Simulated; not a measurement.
Level of theory: DFT PBE, scalar-relativistic, plane waves, PAW, and for the lanthanide a 4f-in-core norm-conserving potential. All cells share a 690 eV cutoff and Γ-centred k meshes spaced at most about 0.3 Å⁻¹ (about 0.25 or finer for metals, 2π included). No spin polarisation.

All energies are static (0 K, no zero-point motion).

Question: Order these relaxed structures of Sm₄TaI by energy, lowest first, with the energy over the lowest of them.
A. Space group P4/mmm (No. 123), tetragonal, a = 5.265 Å, c = 7.301 Å. Sm is surrounded by 2 Ta at 3.13 Å, 2 I at 3.28 Å, 1 Sm at 3.38 Å and 5 Sm at 3.72–3.92 Å; Ta is surrounded by 8 Sm at 3.13 Å and 2 I at 3.65 Å; I is surrounded by 8 Sm at 3.28 Å and 2 Ta at 3.65 Å.
B. Space group P4/mmm (No. 123), tetragonal, a = 5.176 Å, c = 7.476 Å. Sm is surrounded by 2 Ta at 3.08 Å, 2 I at 3.32 Å, 1 Sm at 3.33 Å, 4 Sm at 3.66 Å and 1 Sm at 4.15 Å; around Ta lie 8 Sm at 3.08 Å; around I lie 8 Sm at 3.32 Å.

Answer: B (0 meV/atom), A (127 meV/atom). Counting Sm or Ta atoms around I (for each partner element, those within 1.25 times its shortest distance or 1.15 times the sum of covalent radii, where it is the nearest in units of that sum or under 1.3; a plus sign parts groups by distance over the sum of covalent radii): B has I 8; A has I 8+2. Both come from invented guesses. Even the lowest of the cells shown lies +0.21 eV/atom against the elements.

Spin–orbit coupling, which can matter for I and Ta, is left out. Cells relaxed within their symmetry can be saddle points. Some candidate types were left out of the draw beforehand, so a known form may be missing.

The lanthanide is trivalent by construction, without f bands, f moments or other valences. The reference runs of the other elements, and any phases without the lanthanide, used 420 eV, which shifts energies against them by under 10 meV/atom. The lanthanide's reference is the lowest of its hcp, dhcp and fcc cells.
